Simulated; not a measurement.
Computed with an electronic-structure code, DFT PBE, scalar-relativistic, plane waves, PAW. All cells share a 420 eV cutoff and Γ-centred k meshes spaced at most about 0.3 Å⁻¹ (about 0.25 or finer for metals, 2π included). No spin polarisation in the final relaxations.

Temperature and zero-point effects are left out. All come from trial cells, and lower structures may exist.

Question: Order these relaxed structures of SiPbS3 by energy, lowest first, with the energy over the lowest of them.
A.

Space group R3m:H (No. 160). a = 7.252 Å, b = 7.252 Å, c = 13.736 Å, α = 90.00°, β = 90.00°, γ = 120.00°
```tsv
atom	site	symmetry	x	y	z
Si	3a	3m	0.3333	0.6667	0.8827
Pb	3a	3m	0.3333	0.6667	0.1150
S	9b	.m	0.6783	0.8391	0.2431
```

B.

Space group P4/mmm (No. 123). a = 3.517 Å, b = 3.517 Å, c = 10.031 Å, α = 90.00°, β = 90.00°, γ = 90.00°
```tsv
atom	site	symmetry	x	y	z
Si	1d	4/mmm	0.5000	0.5000	0.5000
Pb	1a	4/mmm	0.0000	0.0000	0.0000
S	2g	4mm	0.0000	0.0000	0.7227
S	1b	4/mmm	0.0000	0.0000	0.5000
```

C.

Space group Pm-3m (No. 221). a = 4.652 Å, b = 4.652 Å, c = 4.652 Å, α = 90.00°, β = 90.00°, γ = 90.00°
```json
{"atom": "Si", "site": "1b", "symmetry": "m-3m", "x": "0.5000", "y": "0.5000", "z": "0.5000"}
{"atom": "Pb", "site": "1a", "symmetry": "m-3m", "x": "0.0000", "y": "0.0000", "z": "0.0000"}
{"atom": "S", "site": "3c", "symmetry": "4/mm.m", "x": "0.0000", "y": "0.5000", "z": "0.5000"}
```

Answer: A (0 meV/atom), C (100 meV/atom), B (813 meV/atom). Forms: A R3m; C cubic perovskite type, Pm-3m; B P4/mmm. Counting S atoms around Pb and Si (those within 1.25 times the shortest such distance or 1.15 times the sum of covalent radii; a plus sign parts nearer from farther groups; the shortest distance is added where it exceeds 1.18 times the sum of covalent radii): A has Si 3, Pb 3+3; C has Si 6, Pb 12 from 3.3 Å; B has Si 4, Pb 2. B holds S–S units of three or more atoms (shortest 2.23 Å) (bonds between like non-metal atoms; other contacts aren't counted).

These runs have no spin–orbit coupling, which can matter for Pb. Cells relaxed within their symmetry can be saddle points. Some types were kept out of the candidates beforehand, so the set may lack a known form.

Time and hardware: 3 of the runs behind this (PBE cell relaxation; inputs of 5 atoms) needed 27 to 44 s of wall time each, on one thread of Intel Xeon. Launch command: `dft run input.yaml --threads 1 --pin off --max-ram 2560MiB --backend cpu --events-out ev --progress --plain --runs-dir out`. The hosts were shared with other jobs. The program was a development build.
